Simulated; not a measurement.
ZrAs:

```xyz
2
Lattice="3.1038 0.0000 0.0000 -1.5519 2.6880 0.0000 0.0000 0.0000 5.4011" Properties=species:S:1:pos:R:3 pbc="T T T"
Zr    0.0000    0.0000    0.0000
As    0.0000    0.0000    2.7005
```

The cell was built by a generator and needn't be a form met in nature.

* Program: an electronic-structure code
* Task: relaxation of cell and atoms
* Functional: PBEsol
* Dispersion: D3(BJ)
* Potentials or basis: built-in PAW
* Cutoff: 420 eV (not typed: the program's choice for these potentials)
* k mesh: 10 × 10 × 5
* Occupations: fermi-dirac, width 0.05 eV
* Spin: no spin polarisation

At the start: volume 22.53 Å³/atom.

Q: Where does the relaxation end?

A: It ends after 5 steps and the volume is 20.58 Å³/atom (-8.6 %); space group P6/mmm (No. 191, to 0.05 Å).

Step by step:
```csv
step,energy change (eV),largest force (eV/Å),volume (Å³)
1,0.0000,0.0000,45.06
2,-0.0665,0.0000,39.39
3,-0.0894,0.0000,41.38
4,-0.0898,0.0000,41.17
5,-0.0893,0.0000,41.17
```

Final structure:
```
Zr As
1.0
     2.99831    0.00000    0.00000
    -1.49915    2.59661    0.00000
     0.00000    0.00000    5.28799
Zr As
1 1
Cartesian
  0.0000 0.0000 0.0000
  0.0000 0.0000 2.6440
```

Caveat: the plane-wave basis is chosen anew once the cell has moved, so the energies of steps on either side of that aren't comparable; pairwise dispersion overbinds metals, which lowers pressure and volume; the PAW data sets come from PBE, with cores solved anew for the run's functional, which leaves a small shift of forces and pressure.

Cost: the PBEsol+D3(BJ) cell relaxation behind this (2 atoms in its input) took 12 s on 2 threads of Intel Xeon at 2.5 GHz (Skylake/Cascade Lake), with a peak memory of 0.39 GiB. Command: `dft run input.yaml --threads 2 --pin off --max-ram 5632MiB --backend cpu --events-out ev --progress --plain --runs-dir out`. The host was shared with other jobs. The program was a development build.
